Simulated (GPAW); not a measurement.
# TePd (Pm-3m) in GPAW: single point with PBE

Aim: the single point of TePd with PBE.

Everything below comes from runs of GPAW 26.7.0. Logs are shortened: lines on timing, memory, paths and dates and some standing lists are left out, and cuts for length are marked. The log counts tension as positive stress, the text compression.

### 1 The crystal as given

It takes space group Pm-3m (No. 221, cubic). The conventional cell has a = 3.631 Å, b = 3.631 Å, c = 3.631 Å, α = 90.00°, β = 90.00°, γ = 90.00°. Pd (site symmetry m-3m) is surrounded by 8 Te at 3.14 Å. Te (site symmetry m-3m) is surrounded by 8 Pd at 3.14 Å.

Measurements of this composition are mostly on another form, of space group No. 194.

### 2 Single point, PBE

run.py reads:

```python
from ase.dft.bandgap import bandgap
from ase.io import read, write
from ase.units import GPa
from gpaw import GPAW, PW

atoms = read('POSCAR')

calc = GPAW(mode=PW(500),
            xc='PBE',
            kpts={'size': (6, 6, 6), 'gamma': True},
            occupations={'name': 'fermi-dirac', 'width': 0.05},
            nbands=22,
            maxiter=120,
            txt='gpaw.txt')
atoms.calc = calc
energy = atoms.get_potential_energy()
forces = atoms.get_forces()
stress = atoms.get_stress()
calc.write('gs.gpw')
write('result.traj', atoms)
print(f'Energy: {energy:.6f} eV')
print('Forces (eV/A):')
print(forces.round(4))
print('Stress (GPa):', (stress / GPa).round(3))
print('Fermi level:', round(calc.get_fermi_level(), 4), 'eV')
print(f'Gap: {bandgap(calc)[0]:.4f} eV, direct: {bandgap(calc, direct=True)[0]:.4f} eV')
```

POSCAR reads:

```
TePd
1.0
    3.6310931200      0.0000000000      0.0000000000
    0.0000000000      3.6310931200      0.0000000000
    0.0000000000      0.0000000000      3.6310931200
Pd Te
1 1
Direct
    0.0000000000      0.0000000000      0.0000000000
    0.5000000000      0.5000000000      0.5000000000
```

Potentials or basis: GPAW PAW data sets (gpaw-data 1.2.1), pw.

On the command line:

```bash
> OMP_NUM_THREADS=1 python run.py
```

gpaw.txt:

```text
__  _  _
 | _ |_)|_||  |
 |__||  | ||/\| - 26.7.0

Input parameters:
  mode=PW(ecut=500.0),
  kpts=MonkhorstPack(size=(6, 6, 6), gamma=True),
  maxiter=120,
  nbands=22,
  occupations=Occupations(name='fermi-dirac', width=0.05),
  xc=XC(name='PBE')

Diagonalizing LCAO Hamiltonian
Converting LCAO to pw mode
   .--------.
  /|        |
 * |        |
 | |   Te   |
 | .--------.
 |/        /
 Pd-------*

Atoms  # Å, Bohr magnetons
|   | symbol |        x |        y |        z |    initial magnetic moments |
|---|--------|----------|----------|----------|-----------------------------|
| 0 |     Pd | 0.000000 | 0.000000 | 0.000000 | ( 0.0000,  0.0000,  0.0000) |
| 1 |     Te | 1.815547 | 1.815547 | 1.815547 | ( 0.0000,  0.0000,  0.0000) |

Unit cell  # Å
| periodic |        x |        y |        z |  lengths |    angles |
|----------|----------|----------|----------|----------|-----------|
|      yes | 3.631093 | 0.000000 | 0.000000 | 3.631093 | 90.000000 |
|      yes | 0.000000 | 3.631093 | 0.000000 | 3.631093 | 90.000000 |
|      yes | 0.000000 | 0.000000 | 3.631093 | 3.631093 | 90.000000 |

Number of symmetries: 48
Symmetry operations  # r_c * U_cc + t_c -> r_c
|    | kind |            matrix            |
|----|------|------------------------------|
|  0 |  E   |  1, 0, 0,  0, 1, 0,  0, 0, 1 |
|  1 |  σ   |  1, 0, 0,  0, 1, 0,  0, 0,-1 |
|  2 |  σ   |  1, 0, 0,  0, 0, 1,  0, 1, 0 |
|  3 |  C4  |  1, 0, 0,  0, 0, 1,  0,-1, 0 |
|  4 |  C4  |  1, 0, 0,  0, 0,-1,  0, 1, 0 |
|  5 |  σ   |  1, 0, 0,  0, 0,-1,  0,-1, 0 |
|  6 |  σ   |  1, 0, 0,  0,-1, 0,  0, 0, 1 |
|  7 |  C2  |  1, 0, 0,  0,-1, 0,  0, 0,-1 |
|  8 |  σ   |  0, 1, 0,  1, 0, 0,  0, 0, 1 |
|  9 |  C2  |  0, 1, 0,  1, 0, 0,  0, 0,-1 |
| 10 |  C3  |  0, 1, 0,  0, 0, 1,  1, 0, 0 |
| 11 |  S6  |  0, 1, 0,  0, 0, 1, -1, 0, 0 |
| 12 |  S6  |  0, 1, 0,  0, 0,-1,  1, 0, 0 |
| 13 |  C3  |  0, 1, 0,  0, 0,-1, -1, 0, 0 |
| 14 |  C4  |  0, 1, 0, -1, 0, 0,  0, 0, 1 |
| 15 |  S4  |  0, 1, 0, -1, 0, 0,  0, 0,-1 |
| 16 |  C3  |  0, 0, 1,  1, 0, 0,  0, 1, 0 |
| 17 |  S6  |  0, 0, 1,  1, 0, 0,  0,-1, 0 |
| 18 |  σ   |  0, 0, 1,  0, 1, 0,  1, 0, 0 |
| 19 |  C4  |  0, 0, 1,  0, 1, 0, -1, 0, 0 |
| 20 |  C2  |  0, 0, 1,  0,-1, 0,  1, 0, 0 |
| 21 |  S4  |  0, 0, 1,  0,-1, 0, -1, 0, 0 |
| 22 |  S6  |  0, 0, 1, -1, 0, 0,  0, 1, 0 |
| 23 |  C3  |  0, 0, 1, -1, 0, 0,  0,-1, 0 |
| 24 |  S6  |  0, 0,-1,  1, 0, 0,  0, 1, 0 |
| 25 |  C3  |  0, 0,-1,  1, 0, 0,  0,-1, 0 |
| 26 |  C4  |  0, 0,-1,  0, 1, 0,  1, 0, 0 |
| 27 |  σ   |  0, 0,-1,  0, 1, 0, -1, 0, 0 |
| 28 |  S4  |  0, 0,-1,  0,-1, 0,  1, 0, 0 |
| 29 |  C2  |  0, 0,-1,  0,-1, 0, -1, 0, 0 |
| 30 |  C3  |  0, 0,-1, -1, 0, 0,  0, 1, 0 |
| 31 |  S6  |  0, 0,-1, -1, 0, 0,  0,-1, 0 |
| 32 |  C4  |  0,-1, 0,  1, 0, 0,  0, 0, 1 |
| 33 |  S4  |  0,-1, 0,  1, 0, 0,  0, 0,-1 |
| 34 |  S6  |  0,-1, 0,  0, 0, 1,  1, 0, 0 |
| 35 |  C3  |  0,-1, 0,  0, 0, 1, -1, 0, 0 |
| 36 |  C3  |  0,-1, 0,  0, 0,-1,  1, 0, 0 |
| 37 |  S6  |  0,-1, 0,  0, 0,-1, -1, 0, 0 |
| 38 |  σ   |  0,-1, 0, -1, 0, 0,  0, 0, 1 |
| 39 |  C2  |  0,-1, 0, -1, 0, 0,  0, 0,-1 |
| 40 |  σ   | -1, 0, 0,  0, 1, 0,  0, 0, 1 |
| 41 |  C2  | -1, 0, 0,  0, 1, 0,  0, 0,-1 |
| 42 |  C2  | -1, 0, 0,  0, 0, 1,  0, 1, 0 |
| 43 |  S4  | -1, 0, 0,  0, 0, 1,  0,-1, 0 |
| 44 |  S4  | -1, 0, 0,  0, 0,-1,  0, 1, 0 |
| 45 |  C2  | -1, 0, 0,  0, 0,-1,  0,-1, 0 |
[... 65 lines left out ...]
    |------|--------|-------------|----------|
    |   5s |  0.000 |      -3.315 |    1.228 |
    |   4p |  6.000 |     -51.209 |    1.360 |
    |   5p |  0.000 |      -0.314 |    1.360 |
    |   4d | 10.000 |      -4.047 |    1.228 |
    |    s |        |      23.896 |    1.228 |
    |    d |        |      23.165 |    1.228 |

    Using partial waves for Pd as LCAO basis

  Te:
    name:    Tellurium
    Z:       52.0
    valence: 6
    core:    46
    charge:  0.0  # [|e|]
    compensation charges:
      type: gauss
      rc: 0.36  # [Å]
      lmax: 2
    cutoffs:
      filter: 2.09  # [Å]
      core: 3.17  # [Å]
    projectors
    | kind |    occ | energy [eV] | rcut [Å] |
    |------|--------|-------------|----------|
    |   5s |  2.000 |     -15.089 |    1.180 |
    |   5p |  4.000 |      -5.955 |    1.196 |
    |    s |        |      12.123 |    1.180 |
    |    p |        |      21.256 |    1.196 |
    |    d |        |       0.000 |    1.238 |

    Using partial waves for Te as LCAO basis

Reference energy: -322018.174152  # eV

eigensolver:
  PPCG
  Converge bands: occupied
  niter=2

density mixing:
  MSR1-Mixer
  Pratt-step length: 0.05
  Maximum mixing coefficient: 0.75
  Old densities: 10
  SVD Regularization: 0.005
  Good broyden scale: 1.0
  Trust region scale: 1.0
  Backstep threshold: 4.0
  History deletion threshold: 6.0
  Fourier metric: weight=20.0, sigma=0.015

occupation numbers:
  Fermi-Dirac:
    width: 0.0500  # eV

poisson solver:
  ecut: 4000.0  # eV

xc functional:
  name: PBE with 2 nearest neighbor stencil

convergence criteria:
- Maximum [total energy] change in last 3 cyles: 0.0005 eV / valence electron
- Maximum integral of absolute [dens]ity change: 0.0001 electrons / valence electron
- Maximum integral of absolute [eigenst]ate change: 4e-08 eV^2 / valence electron
maximum number of iterations: 120

SCF iterations
|iter     | |      energy | eigst |  dens |
|---------|-|-------------|-------|-------|
|iter:   1| |   -8.558268 | -0.07 |       |
|iter:   2| |   -7.788731 | -1.83 | -0.92 |
|iter:   3| |   -7.076058 | -1.29 | -1.07 |
|iter:   4| |   -7.055795 | -2.75 | -1.55 |
|iter:   5| |   -7.043125 | -2.75 | -1.74 |
|iter:   6| |   -7.042788 | -4.40 | -2.51 |
|iter:   7| |   -7.042754c| -4.87 | -2.82 |
|iter:   8| |   -7.042756c| -6.59 | -3.61 |
|iter:   9| |   -7.042756c| -7.32 | -4.11c|
|iter:  10| |   -7.042756c| -8.53c| -5.20c|

Converged in 10 steps
Energy contributions relative to reference atoms: (reference = -322018.174152)

Energy contributions:
  Kinetic:         -10.383688
  Coulomb:           4.531269
  Zero:             -0.118425
  External:          0.000000
  Xc:               -1.068493
  Entropy:          -0.006838
  Spinorbit:         0.000000
  ----------------------------
  Free energy:      -7.046175
  Extrapolated:     -7.042756

dipole moment: (-10.582916, -10.582916, -10.582916)  # |e|*Ang

Fermi level: 7.196
Eigenvalues  # (at kpt = [0.000, 0.000, 0.000])
| band index |      eig [eV] | occ [0-2] |
|------------|---------------|-----------|
|          0 |       -42.447 |     2.000 |
|        ... |               |           |
|          4 |         4.376 |     2.000 |
|          5 |         4.376 |     2.000 |
|          6 |         5.345 |     2.000 |
|          7 |         5.345 |     2.000 |
|          8 |         5.345 |     2.000 |
|          9 |         6.473 |     2.000 |
[... 8 lines left out ...]
|         18 |        21.311 |     0.000 |
|         19 |        21.907 |     0.000 |
|        ... |               |           |
|         21 |        22.087 |     0.000 |

No gap
No difference between direct/indirect transitions

Forces  # eV/Ang
|        x |        y |        z |
|----------|----------|----------|
| -0.00000 | -0.00000 | -0.00000 |  # Pd   0
|  0.00000 |  0.00000 |  0.00000 |  # Te   1

Stress tensor  # eV/Ang^3
|        x |        y |        z |
|----------|----------|----------|
| 0.068468 | 0.000000 | 0.000000 |
| 0.000000 | 0.068468 | 0.000000 |
| 0.000000 | 0.000000 | 0.068468 |

# Writing to gs.gpw (mode='')
```

stdout:

```text
Energy: -7.042756 eV
Forces (eV/A):
[[-0. -0. -0.]
 [ 0.  0.  0.]]
Stress (GPa): [10.97 10.97 10.97  0.    0.    0.  ]
Fermi level: 7.1957 eV
Gap: 0.0000 eV, direct: 0.0000 eV
```

It took 9.7 s on 1 thread of Arm Neoverse V1, shared host; peak memory 0.14 GiB.

What came out:

| Item | Value |
| --- | --- |
| Free energy | -7.0462 eV |
| Pressure | -11.0 GPa |
| Band gap on the k mesh | none (metal or under the smearing width) |

Caveat: the cutoff is short for stress and forces, so pressures can be off by a GPa or more. The run has no spin-orbit coupling, so splittings on Te are missing.
